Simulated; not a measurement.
# GaPt: what a guessed cell relaxes into

The task: take a trial cell of GaPt to zero force and stress.

Computed with an electronic-structure code (DFT PBE, scalar-relativistic, plane waves, PAW, unless a step's input says otherwise).

1 further run of the same task is left out (it didn't finish). Runs told in other sessions of the task aren't counted.

## Step 1: The starting structure

Symmetry: Fm-3m, No. 225, cubic system. Conventional cell: a = 5.166 Å, b = 5.166 Å, c = 5.166 Å, α = 90.00°, β = 90.00°, γ = 90.00°. Ga (site symmetry m-3m) is surrounded by 6 Pt at 2.58 Å. Around Pt (site symmetry m-3m) lie 6 Ga at 2.58 Å.

As a file:

```
CELL_PARAMETERS angstrom
0.00000 2.58314 2.58314
2.58314 0.00000 2.58314
2.58314 2.58314 0.00000
ATOMIC_POSITIONS crystal
Ga 0.00000 0.00000 0.00000
Pt 0.50000 0.50000 0.50000
```

A structure generator made this guess: species swapped into a database cell of HoP (Fm-3m, No. 225), with Ga on the Ho sites and Pt on the P sites. Lengths come from tabulated atomic sizes and are only a guess.

## Step 2: A first look at the guess

input.yaml

```yaml
crystal:
  lattice:
    - [0.0, 2.58313696, 2.58313696]
    - [2.58313696, 0.0, 2.58313696]
    - [2.58313696, 2.58313696, 0.0]
  atoms:
    - { symbol: Ga, position: [0.0, 0.0, 0.0] }
    - { symbol: Pt, position: [0.5, 0.5, 0.5] }
basis:
  ecutwfc: 420
kpoints:
  mp_grid: { grid: [6, 6, 6] }
hamiltonian:
  xc: pbe
scf:
  occupations: { method: gaussian, width: 0.1 }
  lower_state_search: "off"
output:
  forces: true
  stress: true
  eigenvalues: true
```

On the command line:

```
$ dft run input.yaml --threads 1 --pin off --max-ram 2560MiB --backend cpu --events-out ev --progress --plain --runs-dir out
```

The program printed, shortened:

```text
Warning: RAYON_NUM_THREADS=1 ignored (pool sized by the plan → 1); use --threads N
[...]
Pseudopotentials: kind: paw
Pseudopotential: Ga, paw, valence charge 13, recommended cutoff 420 eV (normal), Ga.paw
Pseudopotential: Pt, paw, valence charge 18, recommended cutoff 420 eV (normal), Pt.paw
Functional definition: PBE
[...]
Crystal: 2 atoms, lattice volume = 34.472 Å³
Basis set: ecut = 420 eV, 645 PW (Γ), exchange–correlation on 50×50×50 points (8 copies of the dense FFT grid, shifted against one another)
Bands: 20, of which v1, the nominal top of the filled ones, is band 16 counted from 1 (15 counted from 0)
Symmetry: 48 space group operations
Space group: Fm-3m (ITA 225), of the structure as read, at distance tolerance 3.3e-5 Å
k-points: 16 of 216
[...]
SCF iter   1: F=—  HF=-16306.760336 eV  |F-HF|=—  |Δ(HF+E_count)|=         —  Δρ=3.66e-3  dr2=5.13e-3  ethr=1.77e-3  ⟨swp⟩=5.0  Hψ=1343  notcnv=0
[...]
SCF iter   6: F=-16306.760049 eV  HF=-16306.760049 eV  |F-HF|=6.37e-10  |Δ(HF+E_count)|=   1.07e-7  Δρ=1.90e-6  dr2=8.17e-10  ethr=2.95e-10  ⟨swp⟩=4.2  Hψ=1186  notcnv=0
[...]
SCF converged after 6 iterations
Free energy (F): -16306.760049 eV
[...]
E sigma→0 (E₀):  -16306.757592 eV
Entropy (-TS):   -0.004915 eV (-2.457 meV/atom)
Fermi energy:    14.846910 eV
[...]
--- Forces (eV/Å), atoms counted from 1 ---
  atom   1  Ga    -0.00000000     0.00000000     0.00000000
  atom   2  Pt     0.00000000    -0.00000000    -0.00000000
[...]
--- Stress (GPa, compression-positive) ---
       -0.139059      -0.000000      -0.000000
       -0.000000      -0.139059       0.000000
       -0.000000       0.000000      -0.139059
  P = ⅓ Tr σ = -0.1391 GPa (-1.391 kbar)
--- Band table (eV; the first three rows and the last of 16) ---
  k-point 0: bands = ["-83.0008", "-37.2530", "-37.2530", "-37.2530", "0.2692", "0.2692", "0.3599", "0.3599", "0.3599", "4.7139", "12.0339", "12.0339", "12.0339", "12.3710", "12.3710", "20.1730", "20.1730", "20.1730", "25.0763", "25.0877"]
[...]
```

Wall time 2.1 s (1 thread of Intel Xeon at 2.50GHz (Skylake/Cascade Lake), shared host); peak memory 0.31 GiB.

From the probe: pressure -0.1 GPa, largest force 0.00 eV/Å, gap on this mesh none (metal). The relaxation goes to the converged mesh at once.

## Step 3: Final relaxation

Edit input.yaml of step 2 so:

```diff
@@ -11,3 +11,3 @@
 kpoints:
-  mp_grid: { grid: [6, 6, 6] }
+  mp_grid: { grid: [18, 18, 18] }
 hamiltonian:
@@ -16,3 +16,2 @@
   occupations: { method: gaussian, width: 0.1 }
-  lower_state_search: "off"
 output:
@@ -21 +20,6 @@
   eigenvalues: true
+relax:
+  adjacent_minimum: "off"
+  f_tol: 0.01
+  max_steps: 80
+  cell: { stress_tol: 0.05 }
```

On the command line:

```
$ dft run input.yaml --threads 1 --pin off --max-ram 2560MiB --backend cpu --events-out ev --progress --plain --runs-dir out
```

The program printed, shortened:

```text
Warning: RAYON_NUM_THREADS=1 ignored (pool sized by the plan → 1); use --threads N
[...]
[... 4 set-up lines as earlier in the session ...]
[...]
Crystal: 2 atoms, lattice volume = 34.472 Å³
Basis set: ecut = 420 eV, 645 PW (Γ), exchange–correlation on 50×50×50 points (8 copies of the dense FFT grid, shifted against one another)
Bands: 20, of which v1, the nominal top of the filled ones, is band 16 counted from 1 (15 counted from 0)
[... 2 set-up lines as earlier in the session ...]
k-points: 195 of 5832
[...]
SCF iter   1: F=—  HF=-16306.755170 eV  |F-HF|=—  |Δ(HF+E_count)|=         —  Δρ=2.24e-3  dr2=1.49e-3  ethr=1.77e-3  ⟨swp⟩=5.3  Hψ=16436  notcnv=0
[...]
       -0.037173       0.000000       0.000000
        0.000000      -0.037173       0.000000
        0.000000       0.000000      -0.037173
  P = ⅓ Tr σ = -0.0372 GPa (-0.372 kbar)
--- Band table (eV; the first three rows and the last of 195) ---
  k-point 0: bands = ["-82.9792", "-37.2353", "-37.2353", "-37.2353", "0.2426", "0.2426", "0.3328", "0.3328", "0.3328", "4.7006", "12.0370", "12.0370", "12.0370", "12.3742", "12.3742", "20.1455", "20.1455", "20.1455", "25.0482", "25.0500"]
[...]
--- Relaxed structure (2 steps of the walk, 2 accepted, 1 SCFs on fresh bases) ---
  F+E_penalty+E_count = -16306.75579978 eV   max|allowed force component| = 1.538e-29 eV/Å   (the final SCF, on the basis selected at the relaxed cell)
  cell:  # Å, volume = 34.5115 Å³
    - [-5.095459344688338e-35, 2.5841104898217977, 2.5841104898217977]
    - [2.5841104898217977, 1.528611609868677e-34, 2.5841104898217977]
    - [2.5841104898217977, 2.5841104898217977, -1.528620341047952e-34]
  atoms:
    - { symbol: Ga, position: [1.4258692781727303e-37, -6.977658169781446e-38, -1.3651939897398482e-37] }
    - { symbol: Pt, position: [0.5, 0.5, 0.5] }
```

It took 39 s on 1 thread of Intel Xeon at 2.50GHz (Skylake/Cascade Lake), shared host; peak memory 0.44 GiB.

Step by step:

```
step  E - E(step 1) (eV/cell)  largest force component (eV/Å)  pressure (GPa)  volume (Å³)
   1                   0.0000                          0.0000            0.11        34.47
   2                   0.0000                          0.0000           -0.04        34.51
   3                   0.0000                          0.0000           -0.04        34.51
```

Step 1 is the start. Step 3 repeats the geometry before it on a plane-wave basis chosen anew for that cell, so its energy need not be comparable with the rows above.

Lengths and angles in the start's conventional setting:

|  | before | after | change |
| --- | --- | --- | --- |
| a (Å) | 5.166 | 5.168 | 0.0 % |
| b (Å) | 5.166 | 5.168 | 0.0 % |
| c (Å) | 5.166 | 5.168 | 0.0 % |
| volume (Å³/atom) | 17.24 | 17.26 | +0.1 % |
| shortest distance (Å) | 2.583 | 2.584 | 0.0 % |
| space group (0.01 Å) | Fm-3m | Fm-3m | same |

Forces and stress were held to the start's 48 operations: a distortion of lower symmetry was not tested.

## Step 4: What came out

| quantity | value |
| --- | --- |
| symmetry at the end (tolerance 0.05 Å) | space group Fm-3m (No. 225) |
| conventional cell | a = 5.168 Å, b = 5.168 Å, c = 5.168 Å, α = 90.00°, β = 90.00°, γ = 90.00° |
| volume | 17.26 Å³/atom |
| energy over the elements | -0.36 eV/atom |
| gap on the mesh | none (metal) |

In words: The space group Fm-3m (No. 225) is kept, at nearly the size of the first guess. A negative formation energy is needed for stability but isn't enough; other structures and compounds were not set against it here. No finished test with a distortion of lower symmetry is shown, so the end may be a saddle point. The runs treat Pt without spin-orbit coupling.
